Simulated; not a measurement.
Below is a relaxed structure of SbAs. The cell was found from a structure generator's guess, not taken from experiment.

The calculation used an electronic-structure code, DFT PBE, scalar-relativistic, plane waves, PAW. Cutoff 420 eV, Γ-centred mesh, Gaussian smearing, no spin polarisation.

Only a and b repeat, and vacuum parts the sheet from its images along c.

```cif
data_structure
_symmetry_space_group_name_H-M 'P 1'
_symmetry_Int_Tables_number 1
_cell_length_a 3.9631
_cell_length_b 5.0827
_cell_length_c 28.9734
_cell_angle_alpha 90.000
_cell_angle_beta 90.000
_cell_angle_gamma 90.000
_cell_volume 583.61
loop_
_atom_site_label
_atom_site_type_symbol
_atom_site_fract_x
_atom_site_fract_y
_atom_site_fract_z
_atom_site_occupancy
Sb1 Sb 0.00000 0.95156 0.24871 1
Sb2 Sb 0.50000 0.54844 0.24871 1
As1 As 0.00000 0.08705 0.33803 1
As2 As 0.50000 0.41295 0.33803 1
```

Formation energies are uncorrected and refer to the elements' standard structures at the same level.

(1) What layer group does it have?

(2) How far does it lie from the elements in energy?

(3) Is it a metal?

## Answers

(1) pma2 (No. 24). In-plane cell: a = 3.963 Å, b = 5.083 Å, γ = 90.0°, thickness 2.59 Å between the outermost nuclei. Sb at height 0.00 Å has 1 As at 2.68 Å and 2 Sb at 2.85 Å; As at height 2.59 Å has 2 As at 2.58 Å and 1 Sb at 2.68 Å.

(2) +0.122 eV/atom. It can't be a ground state, since the elements alone are lower.

(3) No, the gap on the 8×6×1 mesh is 0.63 eV.

The last run used an 8×6×1 mesh for its 4-atom cell and Gaussian smearing of 0.02 eV. Spin–orbit coupling, which can matter for Sb, is left out. Kohn–Sham gaps at this level usually fall short of measured ones. The missing spin–orbit coupling can work the other way here. The reference form of As is held partly by dispersion forces, which this level lacks. Symmetry constrained the relaxation, so the result can be a saddle point.

Wall-clock times with 4 atoms in the input, where recorded: PBE single point, 32 s; PBE cell relaxation (2 runs), 3.5 to 9.4 min each. They ran on one thread of Intel Xeon at 2.5 GHz (Skylake/Cascade Lake). Launch command: `dft run input.yaml --threads 1 --pin off --max-ram 2560MiB --backend cpu --events-out ev --progress --plain --runs-dir out`. Each time covers all that its run computed. The hosts were shared, and the program was a development build.
